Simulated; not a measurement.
LiCl, NiAs type, relaxed with r2SCAN, was run under altered settings. All numbers are computed, without spin polarisation but where a row says otherwise.

```
CELL_PARAMETERS angstrom
3.57495 0.00000 0.00000
-1.78747 3.09600 0.00000
0.00000 0.00000 6.02408
ATOMIC_POSITIONS crystal
Li 0.00000 0.00000 0.00000
Li 0.00000 0.00000 0.50000
Cl 0.33333 0.66667 0.25000
Cl 0.66667 0.33333 0.75000
```

The base run's other keys:
```yaml
kpoints:
  mp_grid: { grid: [6, 6, 2] }
hamiltonian:
  xc: hse06
scf:
  occupations: { method: fixed }
  n_extra_bands: 5
```

It takes 11 iterations with 1287 plane waves at 420 eV and 14 k points, and leaves a mean stress of +0.06 GPa. The gap over this mesh is 7.752 eV. It ran on 4 threads of Arm Neoverse N1, with other jobs on the host.

Outcomes, with energy and stress as changes against the base:
```csv
setting,outcome,ΔF (meV/atom),Δ mean stress (GPa),gap on the mesh (eV),iterations,wall time
"PBE hybrid, exx coeff 0.75, omega 0.3 1/Å",converged,–,-1.2,9.897,17,15 s
"PBE hybrid, exx coeff 1.0, unscreened",converged,–,-2.4,15.059,16,15 s
"scf.exx.q_mesh: [5, 5, 5]",refused,–,–,–,–,0.33 s
scf.occupations: cold 0.05,converged,0.0,0.0,7.752,10,12 s
```
A dash marks a value that wasn't obtained or can't be compared. Stress is positive in compression. The base took 13 s. The base's mesh is coarse for a hybrid, so its own values aren't converged.

- PBE hybrid, exx coeff 0.75, omega 0.3 1/Å. That is 75 % exact exchange, screened with ω = 0.3 1/Å, against HSE06's 25 % screened at 0.208 1/Å. The mean stress moves by -1.2 GPa and the gap on the mesh by +2.145 eV (to 9.897). Totals of different functionals aren't comparable.
- PBE hybrid, exx coeff 1.0, unscreened. That is 100 % exact exchange, at all ranges, against HSE06's 25 % screened at 0.208 1/Å. The mean stress moves by -2.4 GPa and the gap on the mesh by +7.307 eV (to 15.059). Totals of different functionals aren't comparable.
- scf.exx.q_mesh: [5, 5, 5]. It is rejected at once. Error: invalid value for `scf.exx.q_mesh`: must divide elementwise kpoints.mp_grid.grid

Within 1 meV an atom, 0.1 GPa and 0.005 eV of the base stay: scf.occupations: cold 0.05.

The stress of a hybrid is loosely converged in these runs.

The meshes of the hybrids are coarse, so their gaps aren't converged to the digits shown.
